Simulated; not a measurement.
Theory: DFT PBE, scalar-relativistic, plane waves, PAW. All cells share a 420 eV cutoff and Γ-centred k meshes spaced at most about 0.3 Å⁻¹ (about 0.25 or finer for metals, 2π included). No spin polarisation in the final relaxations.

Temperature and zero-point effects are left out.

Two relaxed structures of LiHfO₂:

A.

Space group P4/mmm (No. 123). a = 3.710 Å, b = 3.710 Å, c = 2.798 Å, α = 90.00°, β = 90.00°, γ = 90.00°
| atom | site | symmetry | x | y | z |
| --- | --- | --- | --- | --- | --- |
| Li | 1d | 4/mmm | 0.5000 | 0.5000 | 0.5000 |
| Hf | 1a | 4/mmm | 0.0000 | 0.0000 | 0.0000 |
| O | 2e | mmm. | 0.0000 | 0.5000 | 0.5000 |

B.

Space group Fd-3m:1 (No. 227). a = 9.046 Å, b = 9.046 Å, c = 9.046 Å, α = 90.00°, β = 90.00°, γ = 90.00°
```tsv
atom	site	symmetry	x	y	z
Li	8a	-43m	0.5000	0.0000	0.5000
Hf	8b	-43m	0.0000	0.0000	0.5000
O	16d	.-3m	0.1250	0.6250	0.1250
```

Question: Which is lower in energy, and by how much?

Answer: A is lower, by 158 meV/atom. A has space group P4/mmm (No. 123), 9.6 Å³/atom and no gap on its mesh; B has space group Fd-3m (No. 227), 23.1 Å³/atom and no gap. Counting O atoms around Hf and Li (those within 1.25 times the shortest such distance or 1.15 times the sum of covalent radii; the shortest distance is added where it is long for a bond), A has Li 4, Hf 8 and B has Li 12 from 3.8 Å, Hf 4. The denser one is the lower, and pressure would at first widen the difference. In A, Li has 4 O at 1.85 Å, 2 Li at 2.80 Å and 8 Hf at 2.97 Å; Hf has 8 O at 2.32 Å, 2 Hf at 2.80 Å and 8 Li at 2.97 Å; O is surrounded by 2 Li at 1.85 Å and 4 Hf at 2.32 Å. In B, Li has 12 O at 3.75 Å, 4 Hf at 3.92 Å and 4 Li at 3.92 Å; Hf has 4 O at 1.96 Å, 4 Hf at 3.92 Å and 4 Li at 3.92 Å; around O lie 2 Hf at 1.96 Å, 6 O at 3.20 Å and 6 Li at 3.75 Å. Both come from invented guesses. A third cell relaxed alike, in P4/mmm, lies 215 meV/atom below the lower of the two.

Spin–orbit coupling, which can matter for Hf, is left out. In P4/mmm an odd number of electrons in the primitive cell allows no gap without spin; a larger cell or a magnetic state could open one. Cells relaxed within their symmetry can be saddle points.

Run times: 3 of the runs behind this (PBE cell relaxation; inputs of 4 to 8 atoms) needed 52 to 98 s of wall time each, on one thread of Intel Xeon Platinum 8259CL (Skylake/Cascade Lake). Launch command: `dft run input.yaml --threads 1 --pin off --max-ram 2560MiB --backend cpu --events-out ev --progress --plain --runs-dir out`. The hosts were shared, and the program was a development build.
